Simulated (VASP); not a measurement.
CuF2:

```xyz
6
Lattice="5.1879 0.0000 0.0000 0.0000 3.1803 0.0000 -0.0026 0.0000 3.6580" Properties=species:S:1:pos:R:3 pbc="T T T"
Cu    0.0000    0.0000    0.0000
Cu    2.5939    1.5901    0.0000
F     3.5680    0.0000    1.0568
F     0.9741    1.5901    1.0568
F     1.6173    0.0000    2.6012
F     4.2113    1.5901    2.6012
```

The cell comes from a database or a generator and needn't be the stable form of this composition.

Base run:

| Property | Result |
| --- | --- |
| Program | VASP 6.6.1 |
| Functional | PBEsol |
| Potentials or basis | VASP PAW PBE potentials, release 64 (Cu, F) |
| Cutoff | 520 eV |
| k mesh | 4 × 6 × 5 |
| Occupations | gaussian, width 0.05 eV |
| Spin | collinear spin, antiferromagnetic start |
| Starting moments | [0.6, -0.6, 0.0, 0.0, 0.0, 0.0] μB |
| Hubbard terms | Cu d U = 2 eV |

Its results: band gap on the k mesh 0.63 eV; pressure 1.5 GPa; net moment 0.00 μB per cell; site moments Cu +0.73, -0.73; F +0.03, -0.03 μB; largest force 1.809 eV/Å.

The run is repeated on the same cell with these changes: hubbard terms from Cu d U = 2 eV to Cu d U = 8 eV; further incar settings from ALGO = Normal; EDIFF = 1e-06 to ALGO = Fast; EDIFF = 1e-06; NBANDS = 38. What comes out?

Band gap on the k mesh 3.20 eV; pressure -1.8 GPa; net moment 0.00 μB per cell; site moments Cu +0.87, -0.87; F +0.01, -0.01 μB; largest force 2.113 eV/Å.

Caveats: the PAW data sets were made with another functional, which shifts forces and pressure a little; an odd mesh through Γ misses points on the zone boundary, where band edges often lie.

Of two timed runs behind this (PBEsol+U single point; inputs of 6 atoms), the shorter needed 84 s of wall time and the longer 2.4 min, on one MPI rank of Intel Xeon 6975P-C (Granite Rapids). Launch command: `mpirun -np 1 vasp_std > vasp.out`. The hosts were shared with other jobs.
